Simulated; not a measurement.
A generator proposed this cell of Al3BP4.

```cif
data_structure
_symmetry_space_group_name_H-M 'P-4m2'
_symmetry_Int_Tables_number 115
_cell_length_a 3.6248
_cell_length_b 3.6248
_cell_length_c 10.2525
_cell_angle_alpha 90.000
_cell_angle_beta 90.000
_cell_angle_gamma 90.000
_cell_volume 134.71
loop_
_atom_site_label
_atom_site_type_symbol
_atom_site_symmetry_multiplicity
_atom_site_Wyckoff_symbol
_atom_site_fract_x
_atom_site_fract_y
_atom_site_fract_z
_atom_site_occupancy
Al1 Al 2 e 0.00000 0.00000 0.75000 1
Al2 Al 1 b 0.50000 0.50000 0.00000 1
B1 B 1 c 0.50000 0.50000 0.50000 1
P1 P 2 g 0.50000 0.00000 0.62500 1
P2 P 2 g 0.50000 0.00000 0.12500 1
```

All numbers below come from DFT PBE, scalar-relativistic, plane waves, PAW. Settings: cutoff 420 eV, Γ-centred mesh 6×6×2 on the computed 8-atom cell, Gaussian smearing of 0.10 eV; no spin polarisation.

Energies over the elements count from the elements' standard structures at the same level, with no fitted energy shifts. The references include black phosphorus.

Problem. What does a single point on this coarse mesh give?

Solution. The pressure is 14.1 GPa (the mean over three directions, positive in compression), the largest force is 3.90 eV/Å, and the energy is −0.19 eV/atom against the elements. The shortest distance is 2.22 Å.

Problem. How much does it gain on relaxing, and where does it end?

Solution. Relaxing gains about 0.21 eV/atom in 9 ionic steps and ends at −0.398 eV/atom on the finer mesh. The symmetry stays P-4m2 (No. 115). The volume per atom grows by 9.5 %, from 16.8 to 18.4 Å³. The shortest distance goes from 2.22 Å (Al–P and B–P) to 2.13 Å (B–P). Conventional cell: a = 3.689 Å, c = 10.840 Å. Al on a site of symmetry 2mm is surrounded by 4 P at 2.34–2.36 Å; around B lie 4 P at 2.13 Å; P on its first site has 2 B at 2.13 Å and 2 Al at 2.36 Å; 2 more sites not described.

The last run used an 8×8×4 mesh (in the run's order of axes) for its 8-atom cell and Gaussian smearing of 0.02 eV. The reference form of P is held partly by dispersion forces, which this level lacks. The relaxation can't lower the symmetry of the start. Symmetry constrained the relaxation, so the result can be a saddle point. Another cell of Al3BP4 relaxed alike, in I-42m, lies 70 meV/atom lower, so this cell isn't the stable form at this level.

Wall times with 8 atoms in the input, where recorded: PBE single point, 7.3 s; PBE cell relaxation (3 runs), 44 to 90 s each. They ran on one thread of Arm Neoverse V1. Launch command: `dft run input.yaml --threads 1 --pin off --max-ram 2560MiB --backend cpu --events-out ev --progress --plain --runs-dir out`. The times give a sense of scale, and aren't a controlled comparison. The hosts were shared, so the times are rough. The program was a development build.
